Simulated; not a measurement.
Theory: DFT PBE, scalar-relativistic, plane waves, PAW. Settings of the last relaxation (4-atom cell): 420 eV, 6×6×4 k points, Gaussian smearing of 0.02 eV, no spin polarisation.

Formation energies are uncorrected and refer to the elements' standard structures at the same level.

Question: Find a candidate trigonal semiconductor made of Cd, Mg, S and Te, with a gap near 0.8 eV, a formation energy near −0.78 eV/atom and about 27 Å³ per atom, in a cell of 4 atoms.

Answer: MgCdTeS, space group P3m1 (No. 156). Around Mg lie 3 S at 2.57 Å and 3 Te at 3.27 Å; Cd has 1 S at 2.50 Å and 3 Te at 2.84 Å; Te is surrounded by 3 Cd at 2.84 Å and 3 Mg at 3.27 Å; S is surrounded by 1 Cd at 2.50 Å and 3 Mg at 2.57 Å.

```yaml
crystal:
  lattice:
    - [4.20737, 0.00000, 0.00000]
    - [-2.10369, 3.64369, 0.00000]
    - [0.00000, 0.00000, 7.00770]
  atoms:
    - { symbol: Mg, position: [0.33333, 0.66667, 0.96130] }
    - { symbol: Cd, position: [0.00000, 0.00000, 0.43808] }
    - { symbol: Te, position: [0.66667, 0.33333, 0.64915] }
    - { symbol: S, position: [0.00000, 0.00000, 0.08066] }
```

The volume per atom is 26.86 Å³, the density is 4.58 g/cm³ and the energy over the elements is −0.776 eV/atom. The gap on the 6×6×4 mesh of the 4-atom cell is 0.84 eV.

The structure comes from a generated guess, relaxed at this level; another structure or a mixture of phases may lie lower. Other answers may fit too; this one was computed.

These runs have no spin–orbit coupling, which can matter for Te. Kohn–Sham gaps at this level usually fall short of measured ones. The missing spin–orbit coupling can work the other way here. The reference forms of S and Te are held partly by dispersion forces, which this level lacks. Symmetry constrained the relaxation, so the result can be a saddle point.

Wall times with 4 atoms in the input, where recorded: PBE single point, 3.1 s; PBE cell relaxation (2 runs), 9.8 to 41 s each. They ran on one thread of AMD EPYC 9R45 (Zen 5). Launch command: `dft run input.yaml --threads 1 --pin off --max-ram 2560MiB --backend cpu --events-out ev --progress --plain --runs-dir out`. The times give a sense of scale, and aren't a controlled comparison. The hosts were shared, and the program was a development build.
